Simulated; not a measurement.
Crystal: TiO, rock salt type, 2 atoms in the cell.

Computed with r²SCAN, all-electron LAPW, point nucleus.

k-mesh 14×14×14 Γ-centred; Fermi–Dirac smearing of 0.1 eV; no spin polarisation.

(1) What equilibrium volume, lattice constant and bulk modulus does this give?

Results:

(1) V₀ = 9.640 Å³/atom (a₀ = 4.257 Å), B₀ = 241 GPa, B₀′ = 4.41. The points behind the fit:

| V (Å³/atom) | a (Å) | E − E(min) (meV/atom) | P (GPa) |
| --- | --- | --- | --- |
| 9.024 | 4.1638 | 33.32 | 18.42 |
| 9.318 | 4.2086 | 8.54 | 8.83 |
| 9.612 | 4.2524 | 0.00 | 0.71 |
| 9.906 | 4.2954 | 5.21 | -6.18 |
| 10.201 | 4.3375 | 22.07 | -12.02 |
